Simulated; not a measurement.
Theory: DFT PBE, scalar-relativistic, plane waves, PAW. All cells share a 420 eV cutoff and Γ-centred k meshes spaced at most about 0.3 Å⁻¹ (about 0.25 or finer for metals, 2π included). Spin is collinear in cells that carry moments; the others ran without spin or lost their moments.

Each guess is relaxed in cell and atoms at zero pressure, on a coarse mesh first where it starts far from rest and then on a converged one. The steps can't lower the symmetry of the start, but it can rise. Energies are static (0 K, no zero-point motion).

Two unrelaxed guesses for Ca3Zr2N:

A.

```
CELL_PARAMETERS angstrom
4.93222 0.00000 0.00000
-2.46611 4.27143 0.00000
0.00000 0.00000 5.81025
ATOMIC_POSITIONS crystal
Ca 0.50000 0.00000 0.00000
Ca 0.00000 0.50000 0.00000
Ca 0.50000 0.50000 0.00000
Zr 0.00000 0.00000 0.21330
Zr 0.00000 0.00000 0.78670
N 0.00000 0.00000 0.50000
```

B.

```
CELL_PARAMETERS angstrom
3.67631 0.00000 0.00000
-1.83816 3.18378 0.00000
0.00000 0.00000 9.00899
ATOMIC_POSITIONS crystal
Ca 0.00000 0.00000 0.50000
Ca 0.33333 0.66667 0.17809
Ca 0.66667 0.33333 0.82191
Zr 0.33333 0.66667 0.66106
Zr 0.66667 0.33333 0.33894
N 0.00000 0.00000 0.00000
```

Question: Which guess leads to the lower structure, and by how much?

Answer: B ends lower, by 0.59 eV/atom. A: P6/mmm at 20.4 Å³/atom → P6/mmm at 47.9 Å³/atom; B: P-3m1 at 17.6 Å³/atom → P-3m1 at 25.0 Å³/atom. Counting Ca or Zr atoms around N (for each partner element, those within 1.25 times its shortest distance or 1.15 times the sum of covalent radii, where it is the nearest in units of that sum or under 1.3), the end of A has N 2 and the end of B has N 6. End of A. Conventional cell: a = 7.108 Å, c = 6.568 Å. Ca is surrounded by 4 Ca at 3.55 Å and 4 Zr at 3.81 Å; Zr has 1 N at 1.90 Å, 1 Zr at 2.77 Å, 1 Zr at 3.80 Å and 6 Ca at 3.81 Å; around N lie 2 Zr at 1.90 Å. End of B. Conventional cell: a = 3.365 Å, c = 15.271 Å. Around Ca on a site of symmetry -3m lie 6 Ca at 3.36 Å and 6 Zr at 3.51 Å; Zr is surrounded by 6 Zr at 3.36 Å, 3 Ca at 3.51 Å and 3 Ca at 3.93 Å; N has 6 Ca at 2.34 Å; 1 more site not described.

Ends held by symmetry can be saddle points. A magnetic state wasn't ruled out in cells without spin, among them P6/mmm. Another magnetic order may lie lower.
